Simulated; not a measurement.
# TaN/MgO/TaN: conductance against the thickness of the layer, part 3 of 7

Wanted: T(E), the conductance and its decay constant for TaN/MgO/TaN. Both electrodes are TaN rock salt(111); the barrier is MgO rock salt(111) (O and Mg faces). In the first transport cell, after relaxation, the nearest pair of electrode and barrier is Ta–O at 1.93 Å, along the normal, at the lower face and Ta–Mg at 3.12 Å, at a slant, at the upper one. All share a net of side 3.005 Å, which strains the lower electrode by -3.9 % and the barrier by +0.0 %, against typed lattice constants near PBE's. The first steps treat the bulk electrodes alone.

PBE DFT, plane waves, PAW files (the session's first sound run).

So far. Step 3 (Relaxation): The largest force component on a free atom ends at 0.022 eV/Å. The work functions of the outer faces are 5.59 and 5.67 eV.

## Step 4: Transmission over a wide range of energy

This step: PBE DFT, plane waves, PAW files; ballistic transmission by layer matching between semi-infinite leads.

System of this step: TaN/MgO/TaN. The cell holds 36 atoms: 16 Ta, 14 N, 3 O and 3 Mg. Cell: a = 3.005 Å, b = 3.005 Å, c = 62.458 Å, α = 90.0°, β = 90.0°, γ = 120.0°. Regions: left electrode, 15 atoms (8 Ta and 7 N); barrier, 6 atoms (3 O and 3 Mg); right electrode, 15 atoms (8 Ta and 7 N). Vacuum lies along c.

The relaxed core is set between ideal electrode layers (this cell holds 6 atomic planes between the electrodes; where that differs from the relaxed slab, whole periods were copied in or cut out without a new relaxation), which the solver continues as semi-infinite leads. A wide energy window on a coarse mesh (18×18) shows where the Fermi level lies against the barrier's bands; the projected density of states shows how far the metals' states reach in.

input.yaml reads:

```yaml
crystal:
  lattice:
    - [3.005, 0.0, 0.0]
    - [-1.5025, 2.6024063384, 0.0]
    - [0.0, 0.0, 62.457569062]
  atoms:
    - { symbol: Ta, position: [0.33333333, 0.66666667, 0.1120760879] }
    - { symbol: "N", position: [0.66666667, 0.33333333, 0.1337096028] }
    - { symbol: Ta, position: [0.0, 0.0, 0.1553431178] }
    - { symbol: "N", position: [0.33333333, 0.66666667, 0.1769766327] }
    - { symbol: Ta, position: [0.66666667, 0.33333333, 0.1986101477] }
    - { symbol: "N", position: [0.0, 0.0, 0.2202436626] }
    - { symbol: Ta, position: [0.33333333, 0.66666667, 0.2418771775] }
    - { symbol: "N", position: [0.66666667, 0.33333333, 0.2635106925] }
    - { symbol: Ta, position: [0.0, 0.0, 0.2851442074] }
    - { symbol: "N", position: [0.33333333, 0.66666667, 0.3067777224] }
    - { symbol: Ta, position: [0.66666667, 0.33333333, 0.3284112373] }
    - { symbol: "N", position: [0.0, 0.0, 0.3500447523] }
    - { symbol: Ta, position: [0.33333333, 0.66666667, 0.3716782672] }
    - { symbol: "N", position: [0.66666667, 0.33333333, 0.3933117821] }
    - { symbol: Ta, position: [0.0, 0.0, 0.4164313737] }
    - { symbol: O, position: [0.0, 0.0, 0.4473771686] }
    - { symbol: Mg, position: [0.33333333, 0.66666667, 0.4645156008] }
    - { symbol: O, position: [0.66666667, 0.33333333, 0.4849906708] }
    - { symbol: Mg, position: [0.0, 0.0, 0.5039317989] }
    - { symbol: O, position: [0.33333333, 0.66666667, 0.5242848393] }
    - { symbol: Mg, position: [0.66666667, 0.33333333, 0.5437109828] }
    - { symbol: Ta, position: [0.0, 0.0, 0.5852734168] }
    - { symbol: "N", position: [0.33333333, 0.66666667, 0.6066882179] }
    - { symbol: Ta, position: [0.66666667, 0.33333333, 0.6283217328] }
    - { symbol: "N", position: [0.0, 0.0, 0.6499552477] }
    - { symbol: Ta, position: [0.33333333, 0.66666667, 0.6715887627] }
    - { symbol: "N", position: [0.66666667, 0.33333333, 0.6932222776] }
    - { symbol: Ta, position: [0.0, 0.0, 0.7148557926] }
    - { symbol: "N", position: [0.33333333, 0.66666667, 0.7364893075] }
    - { symbol: Ta, position: [0.66666667, 0.33333333, 0.7581228225] }
    - { symbol: "N", position: [0.0, 0.0, 0.7797563374] }
    - { symbol: Ta, position: [0.33333333, 0.66666667, 0.8013898523] }
    - { symbol: "N", position: [0.66666667, 0.33333333, 0.8230233673] }
    - { symbol: Ta, position: [0.0, 0.0, 0.8446568822] }
    - { symbol: "N", position: [0.33333333, 0.66666667, 0.8662903972] }
    - { symbol: Ta, position: [0.66666667, 0.33333333, 0.8879239121] }
kpoints:
  mp_grid: { grid: [12, 12, 1] }
scf:
  occupations: { method: fermi_dirac, width: 0.1 }
  max_iter: 150
hamiltonian:
  xc: pbe
output:
  transmission:
    kmesh: [18, 18]
    e_range: [-2, 3]
    de: 0.1
    leads: [[6, 8], [28, 30]]
  dos: { projected: true, e_range: [-6, 5], de: 0.05 }
  write_potential: true
  write_density: true
  volumetric_format: npy
  elf: true
```

Command:

```
$ dft run input.yaml --threads 4 --pin off --max-ram 12288MiB --backend cpu --events-out ev --progress --plain --runs-dir out
```

Numbers of over 12 decimals in the logs are rounded to 6 here.

What it wrote:

```text
[...]
Crystal: 36 atoms, lattice volume = 488.433 Å³
Basis set: ecut = 420 eV, 9221 PW (Γ)
Bands: 199, of which v1, the nominal top of the filled ones, is band 163 counted from 1 (162 counted from 0)
Symmetry: 6 space group operations
[...]
k-points: 19 of 144 (time reversal used)
[...]
SCF iter   1: F=—  HF=-171793.714886 eV  |F-HF|=—  |Δ(HF+E_count)|=         —  Δρ=1.17e-2  dr2=1.36e2  ethr=1.77e-3  ⟨swp⟩=7.9  Hψ=17304  notcnv=0  defer=2
[...]
SCF iter  10: F=-171793.313750 eV  HF=-171793.313750 eV  |F-HF|=8.35e-8  |Δ(HF+E_count)|=   1.93e-8  Δρ=2.16e-6  dr2=9.58e-8  ethr=3.07e-11  ⟨swp⟩=8.9  Hψ=14907  notcnv=0
SCF 1 converged in 10 iterations: F = -171793.313750 eV  dr2 = 9.58e-8
[...]
transmission: 211 of 2109 steps passed
transmission: 422 of 2109 steps passed
[...]
transmission: 2109 of 2109 steps passed
WARN: The output density's exchange-correlation potential varies sharply where the density is thin. Do not read a vacuum level from v_tot or v_xc, or from such a field of the output density. On a cell that repeats whose density bears no net charge and no dipole along the vacuum's axis use v_es (v_loc + v_h of the components); under efield.dipole_correction with no amplitude use v_es + v_field, which holds any externa [...]
SCF converged after 10 iterations
Free energy (F): -171793.313750 eV
[...]
Internal energy: -171792.769175 eV  (E = F + TS)
E sigma→0 (E₀):  -171793.041462 eV
Entropy (-TS):   -0.544576 eV (-15.127 meV/atom)
Fermi energy:    14.878664 eV
[...]
--- Band table (eV; the first three rows and the last of 19) ---
  k-point 0: bands = [... 159 lower, 13.8027, 13.8027, 13.9009, 13.9716, 14.2582, 14.2582, 14.2856, 14.2856, ... 32 higher]
  k-point 1: bands = [... 159 lower, 13.9461, 13.9750, 13.9794, 14.0129, 14.2359, 14.2905, 14.4417, 14.4692, ... 32 higher]
  k-point 2: bands = [... 159 lower, 14.1991, 14.2109, 14.2737, 14.3122, 14.4753, 14.5064, 14.6083, 14.6637, ... 32 higher]
  k-point 18: bands = [... 159 lower, 14.7727, 14.7851, 14.8302, 15.3440, 15.4461, 15.4801, 15.5321, 15.6660, ... 32 higher]
--- Transmission ---
  basis      : 61 plane waves across, 57 finite elements along
  points     : 37, standing for a mesh of 18 x 18
  energies   : 51 from -2.000000 to 3.000000 eV about the Fermi level, 0.100000 eV apart; the leads are filled to 0.000000 eV, and channels, transmission and decay are at 0.000000 eV
  crystal 0  : Ta1N1, at the sites [6, 8], period 2.7024 Å, over 18.92 Å; its Hamiltonian steps by up to 11.2 meV
    offset         : up to 0.0000 Å between an atom of the period and one for which it stands
    channels       : 1.703704e0 a spin
    conductance    : none, the energies end too early or step too widely for 300 K: set another output.transmission.e_range or a lower de, or, where they end at an eighth of basis.ecutwfc, a higher one
[...]
channels       : 1.703704e0 a spin
[...]
junction   : crystal 0 to crystal 1, 17.65 to 44.48 Å
    transmission   : 1.267728e-3 a spin
[...]
```

Wall time 3.6 min (4 threads of Arm Neoverse V1, shared host); peak memory 3.4 GiB; 13 min of CPU time.

In the SCF lines HF is the Harris–Foulkes energy and dr2 the Hartree energy of the density residual, in eV; the loop may stop once dr2 is under the threshold and the program's other checks hold. Hψ counts applications of the Hamiltonian.

This step gave:

| Quantity | Value |
| --- | --- |
| free energy | -171793.3138 eV |
| Fermi energy | 14.88 eV |
| level to which the leads are filled | 0 eV from the Fermi level |
| transmission at the Fermi level (a spin, zone mean) | 0.001268 |
| channels of the lower lead | 1.704 |
| channels of the upper lead | 1.704 |
| potential step in the lower lead | 11.2 meV |
| potential step in the upper lead | 10.8 meV |

One spin. The transmission, zone mean by energy, zero at the Fermi level:

energy (eV), log10 transmission, zone mean and a bar from the least value:
```
    -2.00       -3.0 ###############
    -1.80       -3.3 ############
    -1.70       -3.3 ############
    -1.50       -3.4 ############
    -1.30       -3.4 ###########
    -1.10       -3.8 #######
    -1.00       -3.9 ######
    -0.80       -3.9 ######
    -0.60       -3.7 #########
    -0.40       -3.6 #########
    -0.30       -3.5 ##########
    -0.10       -3.3 ############
     0.00       -2.9 ################
     0.10       -2.6 ###################
     0.20       -2.5 ####################
     0.30       -2.4 #####################
     0.40       -2.9 ################
     0.60       -3.2 ##############
     0.80       -3.8 #######
     0.90       -3.8 #######
     1.10       -3.9 #######
     1.30       -3.8 #######
     1.40       -3.8 ########
     1.60       -4.3 ##
     1.80       -4.5 
     2.00       -3.3 ############
     2.10       -3.9 ######
     2.30       -3.2 #############
     2.50       -2.5 ####################
     2.70       -2.3 ######################
     2.80       -2.3 #######################
     3.00       -1.6 ##############################
```

One spin. Open channels, zone mean against energy, zero at the Fermi level:

```tsv
energy (eV)	lower lead	upper lead
-2.00	1.01	1.01
-1.80	1.05	1.05
-1.70	1.01	1.01
-1.50	1.06	1.06
-1.30	1.22	1.22
-1.10	1.37	1.37
-1.00	1.37	1.37
-0.80	1.43	1.43
-0.60	1.56	1.56
-0.40	1.59	1.63
-0.30	1.70	1.70
-0.10	1.59	1.59
0.00	1.70	1.70
0.10	1.69	1.69
0.20	1.76	1.76
0.40	1.71	1.71
0.60	1.87	1.83
0.80	1.87	1.87
0.90	1.81	1.85
1.10	1.81	1.81
1.30	1.72	1.72
1.40	1.74	1.74
1.60	1.54	1.54
1.80	1.40	1.40
2.00	1.38	1.38
2.10	1.32	1.29
2.30	1.5	1.5
2.50	1.54	1.52
2.70	1.56	1.54
2.80	1.56	1.57
3.00	1.69	1.66
```

Transmission over k1 and k2. At 0.0000 eV from the Fermi level.

Values in units of 1e-3, 12 rows by 16 columns, each cell a mean:
```
0.1 0.7 1.9 2.7 0.5 0.6 2.6 2.0 0.5 0.3 0.1 0.6 0.7 0.9 0.4 0.1
7.9 3.0 3.8 3.9 0.4 0.1 0.3 1.5 5.1 2.7 4.7 5.3 0.6 0.1 0.1 1.1
0.9 0.8 0.6 0.6 0.4 0.3 0.3 0.3 0.5 0.6 0.7 0.8 0.6 0.7 0.2 0.8
7.9 0.7 0.1 0.2 0.3 0.2 0.1 0.1 0.2 0.3 0.2 0.1 0.7 6.4 2.1 0.6
0.5 2.8 1.3 0.4 0.3 0.1 0.0 0.1 0.1 0.1 0.2 0.3 0.6 2.9 1.3 0.1
0.1 0.8 2.8 3.3 0.4 0.2 0.0 0.2 0.3 0.1 0.1 0.2 0.5 4.4 2.0 0.4
0.1 0.2 1.8 2.4 0.5 0.3 0.2 0.1 0.1 0.1 0.0 0.2 0.3 0.5 2.1 2.2
7.6 0.1 3.4 6.0 0.6 0.1 0.2 0.2 0.1 0.1 0.1 0.2 0.3 0.2 0.3 2.1
1.0 1.1 0.5 1.0 0.5 0.4 0.4 0.5 0.4 0.3 0.2 0.3 0.4 0.4 0.3 0.5
7.9 1.1 0.1 0.1 0.9 6.4 4.4 2.6 4.9 0.5 0.2 0.2 0.5 3.9 3.2 3.2
0.1 0.1 0.3 0.5 0.4 0.3 0.1 0.7 0.7 2.5 1.5 0.3 0.6 2.8 1.4 0.8
0.0 0.1 3.1 5.3 1.0 6.1 2.0 0.0 0.2 0.6 4.0 5.2 0.9 6.9 2.6 0.2
```
Columns: k1 (b1) from -0.5 to 0.444; rows upwards: k2 (b2) from -0.5 to 0.444.

Open channels of the lower lead over k1 and k2. At 0.0000 eV from the Fermi level.

Values, 12 rows by 16 columns, each cell a mean:
```
1.00 1.00 1.00 1.44 1.63 1.78 1.48 1.04 1.00 1.00 1.00 1.00 1.00 1.00 1.00 1.00
1.59 1.00 1.00 1.44 2.00 1.56 1.85 1.70 1.00 1.00 1.22 1.37 1.00 1.89 1.30 1.00
1.07 1.74 2.00 2.00 2.19 2.33 2.33 2.33 2.30 2.00 2.00 1.56 1.00 1.00 1.00 1.00
1.67 1.74 1.78 1.63 2.56 3.00 3.00 3.00 2.96 2.52 1.78 1.48 1.67 1.67 1.15 1.00
1.00 1.15 1.78 2.00 2.56 3.00 3.00 3.00 3.00 3.00 2.78 2.19 2.00 1.33 1.00 1.00
1.00 1.00 1.11 1.63 2.56 3.00 3.00 3.00 3.00 3.00 3.00 2.85 2.30 1.33 1.00 1.00
1.00 1.00 1.00 1.44 2.00 2.44 2.93 3.00 3.00 3.00 3.00 3.00 2.44 2.00 1.48 1.04
1.59 1.00 1.22 1.81 2.00 1.56 2.11 2.93 3.00 3.00 3.00 3.00 2.44 1.56 1.85 1.70
1.00 1.00 1.00 1.00 1.00 1.67 2.00 2.00 2.67 2.67 2.67 2.67 2.30 2.00 2.00 1.41
1.59 1.00 1.44 1.74 1.00 1.67 1.48 1.33 1.41 2.00 1.78 1.63 2.00 1.56 1.33 1.33
1.00 1.00 1.00 1.00 1.00 1.00 1.00 1.00 1.00 1.15 1.78 1.85 1.85 1.33 1.00 1.00
1.00 1.00 1.22 1.37 1.00 1.44 1.15 1.00 1.00 1.00 1.33 1.56 1.19 1.56 1.15 1.00
```
Columns: k1 (b1) from -0.5 to 0.444; rows upwards: k2 (b2) from -0.5 to 0.444.

Projected DOS an atom over height of the atomic layer and energy from the Fermi level. Layers: Ta N Ta N Ta N Ta N Ta N Ta N Ta N Ta O Mg O Mg O Mg Ta N Ta N Ta N Ta N Ta N Ta N Ta N Ta; projections on atoms miss part of the total, and the computed bands can run out at the top of the range; a column is the mean of 3 neighbouring layers, the last of those left over.

Ten even steps from '0' (0.01 states/eV) to '9' (1.53 states/eV), each cell a mean:
```
425260063535
424240052424
635330033536
535330033535
424240032424
324240042424
423240052324
523230042315
412120031315
312120021213
312120031213
211120031112
111110021101
201010021102
101011010112
000003210000
000019500000
000017300000
010118401000
111123211111
332344223232
333342233333
```
Columns: height of the atomic layer (Å) from 8.35 to 54.1 (not evenly spaced); rows upwards: energy from the Fermi level (eV) from -6 to 2.75.

ELF in the ca plane at fractional y = 0.000, with atoms of Ta and N and O and Mg within 0.2 Å of it. It is the smooth field of the valence electrons, not physical close to the nuclei.

Values, 5 rows by 16 columns, each cell a mean:
```
0.39 0.65 0.51 0.21 0.18 0.57 0.46 0.72 0.58 0.09 0.16 0.29 0.11 0.15 0.51 0.42
0.24 0.46 0.25 0.23 0.44 0.31 0.21 0.46 0.19 0.32 0.38 0.12 0.52 0.12 0.34 0.30
0.34 0.20 0.28 0.28 0.60 0.27 0.25 0.12 0.04 0.41 0.56 0.22 0.68 0.12 0.27 0.45
0.24 0.63 0.30 0.21 0.33 0.43 0.27 0.64 0.33 0.24 0.26 0.13 0.37 0.12 0.39 0.29
0.45 0.51 0.57 0.21 0.19 0.49 0.50 0.64 0.62 0.07 0.18 0.31 0.06 0.17 0.54 0.48
```
Columns run along c (16.0 Å, from fractional 0.33 to 0.58 of the cell), rows up along a (3.0 Å). Atoms in or near the plane, at fractional coordinates: N at (0.35, 0.00), Ta at (0.42, 0.00), O at (0.45, 0.00), Mg at (0.50, 0.00).

Electrostatic potential energy in the ca plane at fractional y = 0.000, with atoms of Ta and N and O and Mg within 0.2 Å of it. With pseudopotentials it is smooth inside the atoms' cores, unlike the true potential.

Ten even steps from '0' (-57 eV) to '9' (16 eV), each cell a mean:
```
99998301699999999862004799999951279999997300
99999767899999999975446899988987799899998644
99999999999999999998788999877899988778999877
89999999999998899999999999766789987678999999
89999999999998999999999999876799987678999988
99999888999999999987668999988899998889998766
99998624799999999974125899999974589999997421
99998200599999999851004799999940069999996200
```
Columns run along c (16.0 Å, from fractional 0.47 to 0.72 of the cell; values clipped at the 3rd and 97th percentile), rows up along a (3.0 Å). Atoms in or near the plane, at fractional coordinates: Mg at (0.50, 0.00), Ta at (0.59, 0.00), N at (0.65, 0.00), Ta at (0.71, 0.00).

Valence density in the ca plane at fractional y = 0.000, with atoms of Ta and N and O and Mg within 0.2 Å of it. It is the smooth field of the valence electrons, not physical close to the nuclei.

Ten steps, logarithmic in the rise over the least value, from '0' (0 e/Å³) to '9' (25 e/Å³), each cell a mean:
```
00001687300000000145665210011245532100013566
00000132100000000024553111111233321111112355
00111000011100000011221121122211112221121122
01221100122110000001111222233211112332222111
01121000112100000001111222223211112322221111
00111010011000000013332111111122221211111233
00000465200000000135654210011234432110012466
00001798400000000146665210001245542100013566
```
Columns run along c (16.0 Å, from fractional 0.47 to 0.72 of the cell), rows up along a (3.0 Å). Atoms in or near the plane, at fractional coordinates: Mg at (0.50, 0.00), Ta at (0.59, 0.00), N at (0.65, 0.00), Ta at (0.71, 0.00).

At the Fermi level the transmission is 0.0013, as a zone mean for one spin on this coarse mesh. At the Fermi level the layers of this cell's barrier hold from 0.0021 to 0.16 states an eV and atom. In the worse lead the potential repeats within 11 meV, which the program lets pass.

(Part 3 of 7 ends here.)

[Logs are printed without paths, hosts, clocks, repeated set-up lines and the standing remarks that a program may print on its own settings, such as how far it seeks lower states.]

[Hosts, paths, dates, database ids (printed as entryN), source tags and the programs' standing remarks are cut or masked in the printed files.]
